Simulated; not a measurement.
Relaxed sheet of TaTeS (a trial structure of the 1T type):

```xyz
3
Lattice="3.4965 0.0000 0.0000 -1.7482 3.0280 0.0000 0.0000 0.0000 32.0000" Properties=species:S:1:pos:R:3 pbc="T T F"
Ta    0.0000    0.0000   16.1767
S     0.0000    2.0187   17.5915
Te    1.7482    1.0093   14.2318
```

Method: DFT PBE+D3(BJ), scalar-relativistic, plane waves, PAW. Settings: cutoff 420 eV, Γ-centred mesh 15×15×1 on the computed 3-atom cell, Gaussian smearing of 0.10 eV; no spin polarisation. The sheet is isolated along c (Coulomb cut-off).

Atoms relax at each strain; stress is positive in compression. Unstrained: gap none (metal or semimetal), thickness 3.360 Å.

Under biaxial strain:

| strain (%) | ΔE (meV/cell) | σxx (N/m) | σyy (N/m) | gap | thickness (Å) |
| --- | --- | --- | --- | --- | --- |
| -4 | 106.4 | 4.21 | 4.21 | none (metal or semimetal) | 3.504 |
| -2 | 27.1 | 2.04 | 2.04 | none (metal or semimetal) | 3.428 |
| +2 | 26.2 | -1.86 | -1.86 | none (metal or semimetal) | 3.296 |
| +4 | 98.9 | -3.39 | -3.39 | none (metal or semimetal) | 3.233 |
| +7 | ? | ? | ? | ? | ? |

Question: Fill in the missing row.

Answer: ΔE (meV/cell): 279.5, σxx (N/m): -5.06, σyy (N/m): -5.06, gap: none (metal or semimetal), thickness (Å): 3.135.

Spin-orbit coupling is left out, which matters for the bands of heavy elements. Spin polarisation was left out, and a magnetic state may lie lower.

Wall times with 3 atoms in the input, where recorded: PBE+D3(BJ) relaxation (5 runs), 1.8 to 2.3 min each; PBE+D3(BJ) cell relaxation, 2.6 min. They ran on one thread (processor not recorded). The times give a sense of scale, and aren't a controlled comparison. The program was a development build.
